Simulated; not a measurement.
All numbers below come from DFT PBE, scalar-relativistic, plane waves, PAW. Settings: cutoff 420 eV, Γ-centred meshes spaced at most about 0.3 Å⁻¹ (2π included), Gaussian smearing. No spin polarisation.

Temperature and zero-point effects are left out.

Compare these two cells of Te3Pb5Se2, each relaxed at this level.

A.

```
CELL_PARAMETERS angstrom
-2.27419 16.04234 2.31103
2.27419 -16.04234 2.31103
2.27419 16.04234 -2.31103
ATOMIC_POSITIONS crystal
Te 0.88318 0.98513 0.89805
Te 0.08708 0.98513 0.10195
Te 0.48808 0.98808 0.50000
Pb 0.00188 0.00188 0.00000
Pb 0.39551 0.99893 0.39658
Pb 0.84430 0.04766 0.79664
Pb 0.25102 0.04766 0.20336
Pb 0.60236 0.99893 0.60342
Se 0.27389 0.97481 0.29908
Se 0.67574 0.97481 0.70092
```

B.

```
CELL_PARAMETERS angstrom
-2.27994 2.27994 16.04900
2.27994 -2.27994 16.04900
2.27994 2.27994 -16.04900
ATOMIC_POSITIONS crystal
Te 0.39815 0.39815 0.00000
Te 0.00000 0.00000 0.00000
Te 0.60185 0.60185 0.00000
Pb 0.70354 0.70354 0.00000
Pb 0.29646 0.29646 0.00000
Pb 0.89633 0.89633 0.00000
Pb 0.50000 0.50000 0.00000
Pb 0.10367 0.10367 0.00000
Se 0.79899 0.79899 0.00000
Se 0.20101 0.20101 0.00000
```

Problem. Which would you expect to be lower, and how large is the difference?

Solution. They are level within the accuracy (3 meV/atom apart, with A the lower in these runs). A has Te and Se ordered on rock salt sites, space group Imm2 (No. 44), 33.7 Å³/atom and a gap of 0.70 eV on its mesh; B has Te and Se ordered on rock salt sites, space group I4/mmm (No. 139), 33.4 Å³/atom and a gap of 0.54 eV. Counting Se or Te atoms around Pb (for each partner element, those within 1.25 times its shortest distance or 1.15 times the sum of covalent radii, where it is the nearest in units of that sum or under 1.3; a plus sign parts groups by distance over the sum of covalent radii; a slash parts the counts of unlike sites), A has Pb 4+2/6 and B has Pb 6. Origin: A, invented, then shaken at random and relaxed again; B, invented.

These runs have no spin–orbit coupling, which can matter for Pb and Te. Kohn–Sham gaps at this level usually fall short of measured ones. The missing spin–orbit coupling can work the other way here. Cells relaxed within their symmetry can be saddle points.
